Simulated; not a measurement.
The cell is a free-standing honeycomb monolayer of LuP; cell and atoms were relaxed with r2SCAN. In-plane lattice: a = 4.458 Å, b = 4.458 Å, γ = 120.0°; thickness between the outer nuclei 0.00 Å. Lu is surrounded by 3 P at 2.57 Å; P is surrounded by 3 Lu at 2.57 Å.

```
Lu P
1.0
     4.45827    0.00000    0.00000
    -2.22914    3.86098    0.00000
     0.00000    0.00000   24.60000
Lu P
1 1
Direct
  0.33333 0.66667 0.33329
  0.66667 0.33333 0.33338
```
The sheet repeats along a and b alone.

4 runs of the program on this cell differ in the functional (and in the settings that go with it). Levels are in eV from each run's valence top; v1 is the last filled band, c1 the first empty one.

Run A, mean stress +0.3 N/m (compression positive):

| point | v4 | v3 | v2 | v1 | c1 | c2 |
| --- | --- | --- | --- | --- | --- | --- |
| Γ | -4.31 | -1.09 | -1.09 | -0.34 | 1.76 | 3.74 |
| M | -4.35 | -1.99 | -0.41 | 0.00 | 2.48 | 2.99 |
| K | -4.35 | -1.69 | -0.52 | -0.35 | 2.30 | 2.44 |

Run B, mean stress +0.2 N/m (compression positive):

| point | v4 | v3 | v2 | v1 | c1 | c2 |
| --- | --- | --- | --- | --- | --- | --- |
| Γ | -6.88 | -1.18 | -1.18 | -0.33 | 3.60 | 5.76 |
| M | -6.93 | -2.16 | -0.31 | 0.00 | 4.41 | 5.04 |
| K | -6.94 | -1.76 | -0.61 | -0.25 | 4.10 | 4.30 |

Run C, mean stress 0.0 N/m (compression positive):

| point | v4 | v3 | v2 | v1 | c1 | c2 |
| --- | --- | --- | --- | --- | --- | --- |
| Γ | -4.23 | -1.10 | -1.10 | -0.34 | 2.20 | 4.20 |
| M | -4.28 | -1.97 | -0.38 | 0.00 | 2.95 | 3.41 |
| K | -4.27 | -1.63 | -0.52 | -0.32 | 2.63 | 2.80 |

Run D, mean stress -1.2 N/m (compression positive):

| point | v4 | v3 | v2 | v1 | c1 | c2 |
| --- | --- | --- | --- | --- | --- | --- |
| Γ | -4.42 | -1.11 | -1.11 | -0.35 | 1.59 | 3.58 |
| M | -4.46 | -2.05 | -0.43 | 0.00 | 2.30 | 2.83 |
| K | -4.46 | -1.75 | -0.53 | -0.37 | 2.17 | 2.30 |

**Question.** Match the runs to LDA, PBE, r2SCAN, r2SCAN0.

**Answer.** A is PBE, B is r2SCAN0, C is r2SCAN, D is LDA. In order of the gap: LDA 1.59, PBE 1.76, r2SCAN 2.20, r2SCAN0 3.60 eV.

The calculation is spin-unpolarised, and the structure need not be a phase that has been made.

The runs are scalar-relativistic, without spin-orbit coupling.

The stress of a hybrid is loosely converged in these runs.

The meshes of the hybrids are coarse, so their gaps aren't converged to the digits shown.

Wall time of the runs with 2 atoms in the input: LDA single point, 3.8 s on 2 threads; PBE relaxation, 4.5 s on one NVIDIA H100 GPU, with 2 threads; r2SCAN relaxation, 5.2 s on one NVIDIA H100 GPU, with 2 threads; PBE band structure, 5.5 s on 2 threads; r2SCAN single point, 9.6 s on 2 threads; r2SCAN0 single point, 29 s on one NVIDIA H100 GPU, with 2 threads. They ran on 2 threads of AMD EPYC 7R13 (Zen 3), plus one NVIDIA H100 GPU for 3 of the runs. The times give a sense of scale, and aren't a controlled comparison. The hosts were shared, and the program was a development build.
